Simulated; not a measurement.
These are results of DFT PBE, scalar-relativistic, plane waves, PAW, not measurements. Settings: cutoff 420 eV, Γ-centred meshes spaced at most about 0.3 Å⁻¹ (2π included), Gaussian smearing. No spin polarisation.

These are static total energies at zero pressure.

**Question.** Order these relaxed structures of YSF by energy, lowest first, with the energy over the lowest of them.
1. Space group P4/mmm (No. 123), tetragonal, a = 3.890 Å, c = 4.361 Å. Around Y lie 2 F at 2.18 Å and 4 S at 2.75 Å; S is surrounded by 4 Y at 2.75 Å; F is surrounded by 2 Y at 2.18 Å.
2. Space group P6_3/mmc (No. 194), hexagonal, a = 4.065 Å, c = 16.803 Å. Y on a site of symmetry -3m has 6 S at 2.75 Å; around Y on a site of symmetry -6m2 lie 6 F at 2.35 Å and 2 S at 2.76 Å; S is surrounded by 4 Y at 2.75–2.76 Å; around F on its first site lie 3 F at 2.35 Å and 3 Y at 2.35 Å; 1 more site not described.
3. Space group I4/mmm (No. 139), tetragonal, a = 3.730 Å, c = 14.247 Å. Around Y lie 4 F at 2.52 Å and 5 S at 2.78–2.86 Å; S is surrounded by 5 Y at 2.78–2.86 Å, 4 F at 3.18 Å and 4 S at 3.29 Å; around F lie 4 Y at 2.52 Å, 4 F at 2.64 Å and 4 S at 3.18 Å.

**Answer.** 2 (0 meV/atom), 1 (48 meV/atom), 3 (96 meV/atom). Counting F or S atoms around Y (for each partner element, those within 1.25 times its shortest distance or 1.15 times the sum of covalent radii, where it is the nearest in units of that sum or under 1.3; a slash parts the counts of unlike sites): cell 2 has Y 6/8; cell 1 has Y 6; cell 3 has Y 9. Origin: cell 1 and cell 3, invented; cell 2, reached from a cell as deposited in COD, among other starts. The lowest form computed isn't among them: it has space group P4/nmm (No. 129), 16.4 Å³/atom, is reached from a Materials Project cell and lies 23 meV/atom below the best shown.

Cells relaxed within their symmetry can be saddle points. Some structure types and database cells were kept out of the candidates from the start, so a known form may be missing.
